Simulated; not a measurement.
## O_i (4-fold void) in SiO2 (P4_2/mnm): charge-transition levels and formation energies

Wanted: the transition levels of a self-interstitial in SiO2 (P4_2/mnm), from a cell of 96 host atoms with 1 O put in.

Calculated with an electronic-structure code; place-levels on r2SCAN runs: charge-transition levels and formation energies with image-charge correction and potential alignment at the atomic sites; PAW set soft_1.

## 1. The structure

The cell holds 97 atoms: 32 Si and 65 O. Its edges and angles: a = 9.926 Å, b = 9.926 Å, c = 11.836 Å, α = 53.4°, β = 53.4°, γ = 73.2°. It derives from SiO2 (space group P4_2/mnm). Nearest the centre at fractional (0.688, 0.438, 0.562): O97 at 0.00 Å, O68 at 1.66 Å, O89 at 1.66 Å, O83 at 1.66 Å, O70 at 1.66 Å, Si62 at 2.20 Å, Si85 at 2.20 Å, Si52 at 2.20 Å.

Screening for the image-charge correction: ε∞ = (3.41, 3.41, 3.58), ε0 = (11.60, 11.60, 9.01), computed on the host (DFPT, PBEsol, on the r2SCAN cell), and a cell off the functional's own equilibrium shifts the ionic part.

The cell's shortest repeat is 9.9 Å.

## 2. The runs of each charge state

A transition level is the Fermi level at which two charge states cost the same, so each charge needs its own total energy, at its own relaxed structure.

Each atom starts 0.05 Å or so off its site in a random direction: a symmetric start keeps its symmetry, and would miss off-centre moves and Jahn–Teller distortions. Forces are taken at one point at (¼, ¼, ¼). The cell holds 2 electrons more than the neutral one, with a uniform background that keeps it neutral on the whole.

The sampling was tested on the host first: at the k-points planned (1x1x1 shifted 0.25 0.25 0.25) its energy lies 0.004 eV an atom from the dense-mesh value, under the bound of 0.02 eV set for this test; that bounds the host's error, not the defect's.

One of the inputs; charge, spin and start change from state to state.

Input file qm2.relax/input.yaml:

```yaml
crystal:
  lattice:
    - [0.0, 8.36959071, 5.3368095]
    - [8.36959071, 0.0, 5.3368095]
    - [8.36959071, 8.36959071, 0.0]
  atoms:
    - { symbol: Si, position: [0.0, 0.0, 0.0] }
    - { symbol: Si, position: [0.25, 0.25, 0.25] }
[... 13 atom lines left out ...]
    - { symbol: Si, position: [0.375, 0.375, 0.875] }
[... 7 atom lines left out ...]
    - { symbol: O, position: [0.47194833, 0.27805167, 0.625] }
[... 6 atom lines left out ...]
    - { symbol: O, position: [0.0, 0.5, 0.34694833] }
[... 5 atom lines left out ...]
    - { symbol: Si, position: [0.0, 0.5, 0.5] }
[... 14 atom lines left out ...]
    - { symbol: Si, position: [0.875, 0.375, 0.375] }
[... 1 atom line left out ...]
    - { symbol: O, position: [0.75, 0.25, 0.40305167] }
[... 7 atom lines left out ...]
    - { symbol: Si, position: [0.75, 0.25, 0.75] }
    - { symbol: Si, position: [0.625, 0.125, 0.625] }
[... 4 atom lines left out ...]
    - { symbol: O, position: [0.75, 0.25, 0.59694833] }
    - { symbol: O, position: [0.52805167, 0.22194833, 0.875] }
    - { symbol: O, position: [0.77805167, 0.47194833, 0.625] }
[... 1 atom line left out ...]
    - { symbol: O, position: [0.97194833, 0.27805167, 0.625] }
[... 1 atom line left out ...]
    - { symbol: Si, position: [0.75, 0.75, 0.25] }
[... 3 atom lines left out ...]
    - { symbol: O, position: [0.75, 0.75, 0.40305167] }
[... 4 atom lines left out ...]
    - { symbol: O, position: [0.72194833, 0.52805167, 0.375] }
[... 1 atom line left out ...]
    - { symbol: Si, position: [0.5, 0.5, 0.5] }
[... 1 atom line left out ...]
    - { symbol: Si, position: [0.625, 0.625, 0.625] }
[... 1 atom line left out ...]
    - { symbol: O, position: [0.5, 0.5, 0.65305167] }
[... 1 atom line left out ...]
    - { symbol: O, position: [0.5, 0.5, 0.84694833] }
[... 5 atom lines left out ...]
    - { symbol: O, position: [0.6875, 0.4375, 0.5625] }
  host:
    repeats: [2, 2, 2]
    atoms:
      - { symbol: Si, position: [0.0, 0.0, 0.0] }
      - { symbol: Si, position: [0.5, 0.5, 0.5] }
      # ... 10 more atoms of the perfect host
total_charge: -2
basis:
  ecutwfc: 500
  xc_grid: 2
hamiltonian:
  xc: r2scan
  pseudopotentials: { kind: paw, paw: { folder: soft_1 } }
kpoints:
  mp_grid: { grid: [1, 1, 1], shift: [0.25, 0.25, 0.25] }
scf:
  occupations: { method: fixed }
  max_iter: 80
output:
  forces: true
  charged_corrections:
    epsilon: [3.41, 3.41, 3.58]
    static_epsilon: [11.6, 11.6, 9.01]
    defect_position: [0.6875, 0.4375, 0.5625]
relax:
  f_tol: 0.02
  max_steps: 80
  random_displacement: { amplitude: 0.05, seed: 9888 }
checkpoint:
  write: "../qm2.relax.run"
  compress: false
  write_wavefunctions: true
  write_every: 100000
```

Run with:

```bash
> dft run input.yaml --threads 4 --pin off --max-ram 15073MiB --backend cpu --events-out ev --progress --plain --runs-dir out
```

Defect states can disperse in a cell of this size, so the energy is taken again at a 2×2×2 shifted mesh, on the relaxed structure.

The run of this state that the levels use, under r2SCAN:

Input file qm2.point/input.yaml:

```yaml
crystal:
  checkpoint: "../qm2.relax.run"
  host: checkpoint
total_charge: -2
basis:
  ecutwfc: 500
  xc_grid: 2
hamiltonian:
  xc: r2scan
  pseudopotentials: { kind: paw, paw: { folder: soft_1 } }
kpoints:
  mp_grid: { grid: [2, 2, 2], shift: [0.5, 0.5, 0.5] }
scf:
  occupations: { method: fermi_dirac, width: 0.01 }
  max_iter: 80
output:
  forces: true
  eigenvalues: true
  charged_corrections:
    epsilon: [3.41, 3.41, 3.58]
    static_epsilon: [11.6, 11.6, 9.01]
    defect_position: [0.6875, 0.4375, 0.5625]
  eigenstates: { localisation: true }
  populations: true
checkpoint:
  read: "../qm2.relax.run"
  write: "../qm2.point.run"
  compress: false
  write_wavefunctions: false
  write_every: 100000
```

Relaxations under r2SCAN at one point at (¼, ¼, ¼); times on 4 threads of Arm Neoverse V2, shared host:

| charge | moment (μB) | occupations | outcome | steps | largest displacement against the far atoms (Å) | time |
| --- | --- | --- | --- | --- | --- | --- |
| −2 | 0 | fixed | converged | 9 | 1.03 | 3.3 min |
| −2 | 2 | fixed | converged | 12 | 0.90 | 8.4 min |
| −1 | 1 | fixed | converged | 11 | 0.91 | 7.6 min |
| 0 | 0 | fixed | converged | 13 | 1.02 | 5.1 min |
| 0 | 2 | fixed | converged | 13 | 0.93 | 8.9 min |
| +1 | 1 | fixed | converged | 15 | 1.06 | 12 min |

Single points under r2SCAN at a 2×2×2 shifted mesh; times on 4 threads of Arm Neoverse V2, shared host:

| charge | moment (μB) | occupations | outcome | time |
| --- | --- | --- | --- | --- |
| −2 | 0 | fermi-dirac | converged | 2 min |
| −2 | 2 | fermi-dirac | converged | 5 min |
| −1 | 1 | fermi-dirac | converged | 5 min |
| 0 | 0 | fermi-dirac | converged | 2.2 min |
| 0 | 2 | fermi-dirac | converged | 5.4 min |
| +1 | 1 | fermi-dirac | converged | 5.4 min |

Distances (Å) from O97 to the nearest atoms after relaxation with r2SCAN:

| charge | moment (μB) | 1. | 2. | 3. | 4. | 5. | 6. |
| --- | --- | --- | --- | --- | --- | --- | --- |
| −2 | 0 | Si 1.61 | Si 1.66 | O 2.05 | O 2.08 | O 2.13 | O 2.28 |
| −2 | 2 | Si 1.66 | Si 1.77 | O 1.79 | O 2.09 | O 2.14 | O 2.31 |
| −1 | 1 | Si 1.66 | Si 1.77 | O 1.79 | O 2.09 | O 2.14 | O 2.31 |
| 0 | 0 | O 1.36 | Si 1.66 | O 2.16 | O 2.18 | O 2.28 | Si 2.40 |
| 0 | 2 | Si 1.65 | O 1.76 | O 1.99 | O 2.00 | O 2.14 | O 2.44 |
| +1 | 1 | O 1.34 | Si 1.69 | O 2.05 | O 2.08 | O 2.28 | O 2.43 |

## 3. Placing the levels, r2SCAN

A charged cell interacts with its images and the background, and its potential has another zero than the host's. place-levels removes the first by a point-charge model, screened by the static dielectric constant since the ions have relaxed around the charge, and the second by comparing potentials at atoms far from the defect.

The host is a run of the defect-free crystal in the same cutoffs, grids and k-points, so that basis and sampling errors cancel in part in the differences. Its band edges come from a run of the primitive cell that searches the zone for them. The host is run in a cell of 48 atoms on a matching mesh. Chemical potentials are energies per atom of O (O2 molecule), run with the same functional and cutoff.

Input file levels.point.yaml:

```yaml
host:
  run: host.point.run
  levels_from: { run: edges.point.run }
states: [qm2.point.run, qm2_M2.point.run, qm1_M1.point.run, q0.point.run, q0_M2.point.run, qp1_M1.point.run]
geometry_from:
  qm2.point.run: qm2.relax.run
  qm2_M2.point.run: qm2_M2.relax.run
  qm1_M1.point.run: qm1_M1.relax.run
  q0.point.run: q0.relax.run
  q0_M2.point.run: q0_M2.relax.run
  qp1_M1.point.run: qp1_M1.relax.run
  host.point.run: host.relax.run
chemical_potentials:
  O:
    energy: -565.989614
    dataset: <sha256 of the dataset>
epsilon: [3.41, 3.41, 3.58]
static_epsilon: [11.6, 11.6, 9.01]
vertical:
  - { from: qm2.point.run, to: qm2.point_neutral.run }
  - { from: qm2_M2.point.run, to: qm2_M2.point_neutral.run }
  - { from: qm1_M1.point.run, to: qm1_M1.point_neutral.run }
  - { from: qp1_M1.point.run, to: qp1_M1.point_neutral.run }
```

Run with:

```bash
> dft place-levels levels.point.yaml -- --threads 4 --pin off --max-ram 15073MiB
```

Numbers of over 12 decimals in the logs are rounded to 6 here.

Output:

```text
[... repeated set-up lines and file paths are left out, and long positions are rounded to six places ...]
(+1/0) 0.141 eV above the valence edge, 6.389 eV under the conduction edge
(0/-1) 3.345 eV above the valence edge, 3.185 eV under the conduction edge; not on the lower envelope
(-1/-2) 3.277 eV above the valence edge, 3.254 eV under the conduction edge; not on the lower envelope
(0/-2) 3.311 eV above the valence edge, 3.219 eV under the conduction edge: charges between them are lowest nowhere
formation energy of charge +1: +5.756 eV with the Fermi level at the valence edge
formation energy of charge 0: +5.897 eV with the Fermi level at the valence edge
formation energy of charge -1: +9.243 eV with the Fermi level at the valence edge
formation energy of charge -2: +12.520 eV with the Fermi level at the valence edge
vertical -2 to 0: no energy, since no alignment is typed
  the change from vertical[0].from (qm2.point.run) to vertical[0].to (qm2.point_neutral.run): by its potential at epsilon [3.41, 3.41, 3.58] it stands at 0.754 0.496 0.624, with an rms radius of about 2.6 Å (1.7 1.7 1.2 Å across the planes of the cell's [...]
vertical -2 to 0: no energy, since no alignment is typed
  the change from vertical[1].from (qm2_M2.point.run) to vertical[1].to (qm2_M2.point_neutral.run): by its spins about the atoms it stands at 0.730 0.518 0.377, with an rms radius of about 3.2 Å (1.8 1.8 1.9 Å across the planes of the cell's vectors); [...]
vertical -1 to 0: no energy, since no alignment is typed
  the change from vertical[2].from (qm1_M1.point.run) to vertical[2].to (qm1_M1.point_neutral.run): by its potential at epsilon [3.41, 3.41, 3.58] it stands at 0.501 0.499 0.647, with an rms radius of about 1.9 Å (1.6 0.0 0.9 Å across the planes of the cell's [...]
vertical +1 to 0: no energy, since no alignment is typed
  the change from vertical[3].from (qp1_M1.point.run) to vertical[3].to (qp1_M1.point_neutral.run): by its potential at epsilon [3.41, 3.41, 3.58] it stands at 0.796 0.472 0.418, with an rms radius of about 1.6 Å (1.1 0.9 0.8 Å across the planes of the cell's [...]
  edges by r2scan of host.levels_from (edges.point.run), its mesh sampled to repeats of 26.68 Å (the valence edge +0.102 eV and the conduction edge -0.333 eV from those of the host's own run), gap 6.530 eV; the host is sampled to repeats of 19.85 Å
  the defect's cells are sampled to repeats of 19.85 Å, like sampling
  charge +1: -57519.8168 eV with its correction of +0.313 eV, at epsilon [11.6, 11.6, 9.01], aligned at sites: +0.0982 eV, mean over 28 atomic sites at or beyond 4.96 Å from the defect at [0.6875, 0.4375, 0.5625], with +0.000000 for the charge's moments and [...]
  charge 0: +0.000 eV for its dipole among its images, +0.000 omitted
  charge -1: -57496.1799 eV with its correction of +0.046 eV, at epsilon [11.6, 11.6, 9.01], aligned at sites: +0.1691 eV, mean over 28 atomic sites at or beyond 4.96 Å from the defect at [0.6875, 0.4375, 0.5625], with +0.000000 for the charge's moments and [...]
  charge -2: -57482.8278 eV with its correction of +0.453 eV, at epsilon [11.6, 11.6, 9.01], aligned at sites: +0.2032 eV, mean over 28 atomic sites at or beyond 4.96 Å from the defect at [0.6875, 0.4375, 0.5625], with +0.000000 for the charge's moments and [...]
  charge 0: states[4] (q0_M2.point.run) stands 2.341 eV higher, with a moment of 2.00 μB against 0.00
  charge -2: states[1] (qm2_M2.point.run) stands 4.298 eV higher, with a moment of 2.00 μB against 0.00
  of states[5] (qp1_M1.point.run): its displacements don't fall off away from the defect: farther atoms stand 0.019 Å off the host's places. [...]
  of states[2] (qm1_M1.point.run): it parts from the run at its places by a charge that spreads by about 1.6 Å along one vector (1.4 Å or more is wide), by its potential at epsilon [3.41, 3.41, 3.58], taken for that of held ions (one typed too small widens [...]
  of states[0] (qm2.point.run): it parts from the run at its places by a charge that spreads by about 1.7 Å along one vector (1.4 Å or more is wide), by its potential at epsilon [3.41, 3.41, 3.58], taken for that of held ions (one typed too small widens it), [...]
  of states[4] (q0_M2.point.run): its displacements don't fall off away from the defect: farther atoms stand 0.018 Å off the host's places. [...]
  of states[1] (qm2_M2.point.run): it parts from the run at its places by a charge that spreads by about 1.9 Å along one vector (1.4 Å or more is wide), by the spins about the atoms, where the cell does not tell a trapped carrier from a band state. [...]
  of vertical[0].from (qm2.point.run): its displacements don't fall off away from the defect: farther atoms stand 0.027 Å off the host's places. [...]
  vertical[0].to (qm2.point_neutral.run): levels filled in part (TS 0.006 eV): its energy is of no whole electron's
  of vertical[0].to (qm2.point_neutral.run): its displacements don't fall off away from the defect: farther atoms stand 0.027 Å off the host's places. [...]
  of vertical[1].from (qm2_M2.point.run): its displacements don't fall off away from the defect: farther atoms stand 0.018 Å off the host's places. [...]
  of vertical[1].to (qm2_M2.point_neutral.run): its displacements don't fall off away from the defect: farther atoms stand 0.018 Å off the host's places. [...]
  of vertical[2].from (qm1_M1.point.run): its displacements don't fall off away from the defect: farther atoms stand 0.017 Å off the host's places. [...]
  of vertical[2].to (qm1_M1.point_neutral.run): its displacements don't fall off away from the defect: farther atoms stand 0.017 Å off the host's places. [...]
  of vertical[3].from (qp1_M1.point.run): its displacements don't fall off away from the defect: farther atoms stand 0.019 Å off the host's places. [...]
  of vertical[3].to (qp1_M1.point_neutral.run): its displacements don't fall off away from the defect: farther atoms stand 0.019 Å off the host's places. [...]
```

The job ended after 0.73 s (4 threads of Arm Neoverse V2, shared host).

(Part 1 of 2 ends here.)

[Logs are printed without paths, hosts, clocks, repeated set-up lines and the standing remarks that a program may print on its own settings, such as how far it seeks lower states.]

[Hosts, paths, dates, database ids (printed as entryN), source tags and the programs' standing remarks are cut or masked in the printed files.]

[Where a table of states has a column of steps, it counts the stored structures, which are thinned; the runs took as many ionic steps or more.]

[A defect's name tells the site on which it was built; relaxed atoms can leave that site.]

[For some hosts the program warned that the k-mesh of the response run may be too coarse for force constants and the static dielectric constant; such warnings are not shown here.]
